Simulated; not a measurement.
Method: DFT PBE, scalar-relativistic, plane waves, PAW. All cells share a 420 eV cutoff and Γ-centred k meshes spaced about 0.3 Å⁻¹ or finer (0.25 for metals, 2π included). No spin polarisation.

These are static total energies at zero pressure.

Two relaxed structures of Ca3As:

A.

```
Ca As
1.0
     7.13580    0.00000    0.00000
    -3.56790    6.17979    0.00000
     0.00000    0.00000    6.59712
Ca As
6 2
Direct
  0.33734 0.00000 0.75000
  0.00000 0.33734 0.75000
  0.66266 0.66266 0.75000
  0.00000 0.66266 0.25000
  0.66266 0.00000 0.25000
  0.33734 0.33734 0.25000
  0.00000 0.00000 0.00000
  0.00000 0.00000 0.50000
```

B.

```
Ca As
1.0
     3.53644    2.04177    6.80532
    -3.53644    2.04177    6.80532
     0.00000   -4.08353    6.80532
Ca As
6 2
Direct
  0.91816 0.58184 0.25000
  0.58184 0.25000 0.91816
  0.25000 0.91816 0.58184
  0.08185 0.41815 0.75000
  0.41815 0.75000 0.08185
  0.75000 0.08185 0.41815
  0.50000 0.50000 0.50000
  0.00000 0.00000 0.00000
```

Question: Which is lower in energy, and by how much?

Answer: B is lower, by 90 meV/atom. A has space group P6_3/mcm (No. 193), 36.4 Å³/atom and no gap on its mesh; B has the anti-AlF3 type, space group R-3c (No. 167), 36.9 Å³/atom and no gap. In A, Ca has 2 As at 2.92 Å; As has 6 Ca at 2.92 Å and 2 As at 3.30 Å. In B, Ca is surrounded by 2 As at 2.91 Å; around As lie 6 Ca at 2.91 Å. Both come from trial cells of a structure search, whose lowest cell (Immm, 37.4 Å³/atom) lies 10 meV/atom below the lower of the two.

Cells relaxed within their symmetry can be saddle points. Some types were kept out of the candidates beforehand, so the set may lack a known form.

Cost: 3 of the runs behind this (PBE cell relaxation; inputs of 4 to 8 atoms) needed 5.2 to 8.9 min of wall time each, on one thread of AMD EPYC (Zen 3). Launch command: `dft run input.yaml --threads 1 --pin off --max-ram 2560MiB --backend cpu --events-out ev --progress --plain --runs-dir out`. The hosts were shared, so the times are rough. The program was a development build.
